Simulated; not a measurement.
Method: DFT PBE, scalar-relativistic, plane waves, PAW, and for the lanthanide a 4f-in-core norm-conserving potential. All cells share a 660 eV cutoff and Γ-centred k meshes spaced at most about 0.3 Å⁻¹ (about 0.25 or finer for metals, 2π included). No spin polarisation in the final relaxations.

All energies are static (0 K, no zero-point motion).

Two forms of Pr2Al were relaxed alike.

A.

```
Pr Al
1.0
     0.00000    4.53015    4.53015
     4.53015    0.00000    4.53015
     4.53015    4.53015    0.00000
Pr Al
4 2
Direct
  0.12500 0.12500 0.12500
  0.62500 0.12500 0.12500
  0.12500 0.12500 0.62500
  0.12500 0.62500 0.12500
  0.50000 0.50000 0.50000
  0.75000 0.75000 0.75000
```

B.

```
Pr Al
1.0
     0.00000    3.69756    3.69756
     3.69756    0.00000    3.69756
     3.69756    3.69756    0.00000
Pr Al
2 1
Direct
  0.25000 0.25000 0.25000
  0.75000 0.75000 0.75000
  0.00000 0.00000 0.00000
```

**Question.** Which would you expect to be lower, and how large is the difference?

**Answer.** B is lower, by 0.40 eV/atom. A has the cubic Laves (C15) type, space group Fd-3m (No. 227), 31.0 Å³/atom and no gap on its mesh; B has the fluorite type, space group Fm-3m (No. 225), 33.7 Å³/atom and no gap. Counting all near atoms (those within 1.25 times the shortest distance at each site; a plus sign parts nearer from farther groups), A has Pr 6+6, Al 16 and B has Pr 4+6, Al 8. The lower one is the more open, so pressure narrows the difference. In A, Pr is surrounded by 6 Pr at 3.20 Å and 6 Al at 3.76 Å; Al is surrounded by 12 Pr at 3.76 Å and 4 Al at 3.92 Å. In B, around Pr lie 4 Al at 3.20 Å and 6 Pr at 3.70 Å; Al is surrounded by 8 Pr at 3.20 Å. Both come from invented guesses. A third cell relaxed alike, in I4/mcm, lies 180 meV/atom below the lower of the two.

Cells relaxed within their symmetry can be saddle points.

The lanthanide is trivalent by construction, without f bands, f moments or other valences.

Cost: 3 of the runs behind this (PBE cell relaxation; inputs of 3 to 6 atoms) took 84 s to 7.1 min of wall time each, on one thread of Intel Xeon at 2.5 GHz (Skylake/Cascade Lake). Launch command: `dft run input.yaml --threads 1 --pin off --max-ram 2560MiB --backend cpu --events-out ev --progress --plain --runs-dir out`. The hosts were shared, and the program was a development build.
